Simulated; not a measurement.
What a trial cell of CdO relaxes into

Level of theory: DFT PBE, scalar-relativistic, plane waves, PAW. Cutoff 420 eV, Gaussian smearing, Γ-centred meshes. Cell and atoms relax first on a coarse mesh and then on a finer one. In between, the cell is made exact in the group found at 0.06 Å. In metals the finer mesh still leaves noise of several meV/atom or more. The steps can't lower the symmetry of their start. No spin polarisation in the relaxation; trial moments died out in a coarse test.

The guess for CdO is a distorted database cell: CdO type (P6_3mc) distorted into a subgroup (P3m1, No. 156) (cell multiple 2; largest shift (Å) 0.43).

Space group P3m1 (No. 156). a = 3.581 Å, b = 3.581 Å, c = 5.927 Å, α = 90.00°, β = 90.00°, γ = 120.00°
| atom | site | symmetry | x | y | z |
| --- | --- | --- | --- | --- | --- |
| Cd | 1a | 3m. | 0.0000 | 0.0000 | 0.5368 |
| Cd | 1c | 3m. | 0.6667 | 0.3333 | 0.0737 |
| O | 1a | 3m. | 0.0000 | 0.0000 | 0.8128 |
| O | 1c | 3m. | 0.6667 | 0.3333 | 0.3465 |

Formation energies are uncorrected and refer to the elements' standard structures at the same level (O₂ as a molecule).

Task: Which structure results?

Result: The symmetry goes from P3m1 (No. 156) to P6_3mc (No. 186). The end has the wurtzite type. The volume per atom grows by 2.7 %, from 16.5 to 16.9 Å³. The shortest distance goes from 1.62 Å (Cd–O) to 2.22 Å (Cd–O). The energy falls by about 1.6 eV/atom (the start's value is from the coarse mesh). Conventional cell: a = 3.669 Å, c = 5.801 Å. Cd has 4 O at 2.22–2.24 Å; around O lie 4 Cd at 2.22–2.24 Å.

```xyz
4
Lattice="3.6687 0.0000 0.0000 -1.8344 3.1772 0.0000 0.0000 0.0000 5.8011" Properties=species:S:1:pos:R:3 pbc="T T T"
Cd    1.8344    1.0591    2.8990
Cd    0.0000    2.1181    5.7996
O     1.8344    1.0591    5.1350
O     0.0000    2.1181    2.2344
```

Task: Give its energy and gap.

Result: The energy over the elements is −1.01 eV/atom and the gap on the 12×12×8 mesh of the 4-atom cell is 0 eV (the bands meet within 0.015 eV).

It lies below the elements, which doesn't yet make it stable against other compounds or structures.

The last run used Gaussian smearing of 0.10 eV. The zero gap may come from the functional, which often closes small gaps. A later test with randomly moved atoms came back to the same energy, though modes that don't fit the test's cell weren't probed. In all, the 3 runs took 50 s on 1 thread of Intel(R) Xeon(R) 6975P-C (Granite Rapids), with other jobs on the host.
